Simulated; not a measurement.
Method: DFT PBE, scalar-relativistic, plane waves, PAW. All cells share a 420 eV cutoff and Γ-centred k meshes spaced about 0.3 Å⁻¹ or finer (0.25 for metals, 2π included). No spin polarisation.

All energies are static (0 K, no zero-point motion).

Two relaxed structures of NbS2F:

1.

```xyz
4
Lattice="6.3379 -1.9158 0.0000 6.3379 1.9158 0.0000 -2.9017 0.0000 5.4113" Properties=species:S:1:pos:R:3 pbc="T T T"
Nb    9.8261    0.0000    5.2054
S    -1.6591    0.0000    3.4161
S     2.1088    0.0000    5.2126
F     1.2572    0.0000    1.2211
```

2.

```xyz
8
Lattice="-4.2621 4.2621 3.1554 4.2621 -4.2621 3.1554 4.2621 4.2621 -3.1554" Properties=species:S:1:pos:R:3 pbc="T T T"
Nb    0.0000    0.0000    4.0143
Nb    4.2621    0.0000    2.4366
S     4.2621    1.7553    1.0100
S     0.0000    2.5068    4.1654
S     2.5068    4.2621   -0.5676
S     1.7553    0.0000    2.5877
F     0.0000    0.0000    5.9009
F     0.0000    4.2621    1.1678
```

Question: Which is lower in energy, and by how much?

Answer: Cell 1 is lower, by 10 meV/atom. Cell 1 has space group Cm (No. 8), 32.9 Å³/atom and a gap of 1.83 eV on its mesh; cell 2 has space group I4_1md (No. 109), 28.7 Å³/atom and a gap of 0.63 eV. Counting F or S atoms around Nb (for each partner element, those within 1.25 times its shortest distance or 1.15 times the sum of covalent radii, where it is the nearest in units of that sum or under 1.3), cell 1 has Nb 4 and cell 2 has Nb 5. Both come from trial cells of a structure search.

Weakly bound directions are ill-defined at this level, which has no dispersion term (Cm), and this can change margins and order among such cells. Kohn–Sham gaps at this level usually fall short of measured ones. With atoms moved at random, cell 1 came back, yet its phonons dip to 13i cm⁻¹, so its stability is open. With atoms moved at random, cell 2 came back.

Wall time of the runs, where recorded: PBE cell relaxation (2 runs, 4 to 8 atoms), 62 s to 3.2 min each on one thread; PBE phonon run, 14 min on 3 threads. They ran on Arm Neoverse V1. Launch command of the longest: `dft run input.yaml --threads 3 --pin off --max-ram 7680MiB --backend cpu --events-out ev --progress --plain --runs-dir out`. Each time covers all that its run computed. The hosts were shared, so the times are rough. The program was a development build.
